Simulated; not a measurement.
# WO3 (ReO3 type): equation of state and elastic constants

One table from this session's results is given with a row withheld; the runs are named, their logs left out.

Program: an electronic-structure code. Level of theory: DFT PBE, scalar-relativistic, plane waves, PAW. These are calculated values, not measurements.

## The starting structure

Symmetry: Pm-3m, No. 221, cubic system. Conventional cell: a = 3.826 Å, b = 3.826 Å, c = 3.826 Å, α = 90.00°, β = 90.00°, γ = 90.00°. W (site symmetry m-3m) has 6 O at 1.91 Å in its first shell of neighbours. O (site symmetry 4/mmm) is surrounded by 2 W at 1.91 Å.

As a file:

```cif
data_structure
_symmetry_space_group_name_H-M 'Pm-3m'
_symmetry_Int_Tables_number 221
_cell_length_a 3.8262
_cell_length_b 3.8262
_cell_length_c 3.8262
_cell_angle_alpha 90.000
_cell_angle_beta 90.000
_cell_angle_gamma 90.000
_cell_volume 56.01
loop_
_atom_site_label
_atom_site_type_symbol
_atom_site_symmetry_multiplicity
_atom_site_Wyckoff_symbol
_atom_site_fract_x
_atom_site_fract_y
_atom_site_fract_z
_atom_site_occupancy
W1 W 1 a 0.00000 0.00000 0.00000 1
O1 O 3 d 0.50000 0.00000 0.00000 1
```

An earlier run at PBE left this cell at 14.003 Å³/atom and 0.00 GPa (8×8×8 mesh).

Volume factors to run: 0.980, 1.020, 0.960, 1.040, 1.070, 1.100, 0.945.

The first run:

Contents of input.yaml:

```yaml
crystal:
  lattice:
    - [3.8004734864, 0.0, 0.0]
    - [0.0, 3.8004734864, 0.0]
    - [0.0, 0.0, 3.8004734864]
  atoms:
    - { symbol: W, position: [0.0, 0.0, 0.0] }
    - { symbol: O, position: [0.5, 0.0, 0.0] }
    - { symbol: O, position: [0.0, 0.0, 0.5] }
    - { symbol: O, position: [0.0, 0.5, 0.0] }
basis:
  ecutwfc: 420
  ecutrho_ratio: 4
kpoints:
  mp_grid: { grid: [8, 8, 8] }
hamiltonian:
  xc: pbe
scf:
  occupations: { method: gaussian, width: 0.05 }
output:
  forces: true
  stress: true
  eigenvalues: true
```

The run is started by

```bash
$ dft run input.yaml --threads 2 --pin off --max-ram 2662MiB --backend cpu --events-out ev --progress --plain --runs-dir out
```

Among the steps run: Scaling the volume by 0.980; Scaling the volume by 1.020; Volume × 0.960; Volume × 1.040; Scaling the volume by 1.070; At 1.100 of the relaxed volume; At 0.945 of the relaxed volume.

One of the session's tables, all rows but one given; the rest of the session is left out.

It belongs to the step «The fit». 

```
volume (Å³/atom)  energy (meV/atom)  pressure (GPa)  gap (eV)
          13.233              34.19           14.96      0.71
          13.443                  ?               ?         ?
          13.723               4.22            4.93      0.66
          14.003               0.00            0.00      0.63
          14.283               3.93           -4.41      0.60
          14.563              15.17           -8.36      0.57
          14.983              44.05          -13.51      0.53
          15.404              85.30          -17.86      0.50
```

**Question.** Estimate the row for volume (Å³/atom) = 13.443.

Worked estimate for «energy (meV/atom)». A straight line through the neighbours (13.233, 34.19) and (13.723, 4.22) gives 34.19 + (4.22 − 34.19) × (13.443 − 13.233) / (13.723 − 13.233) = 21.35; a parabola fitted to 3 rows on both sides gives 17.83.

As computed: energy (meV/atom): 17.62; pressure (GPa): 10.42; gap (eV): 0.68. In «energy (meV/atom)» the line misses by +3.73 and the parabola by +0.21.

Wall-clock times with 4 atoms in the input, where recorded: PBE single point (8 runs), 0.98 to 21 s each; PBE elastic-constant run, 13 s. They ran on 2 threads of Arm Neoverse V2. Each time covers all that its run computed. The hosts were shared, and the program was a development build.
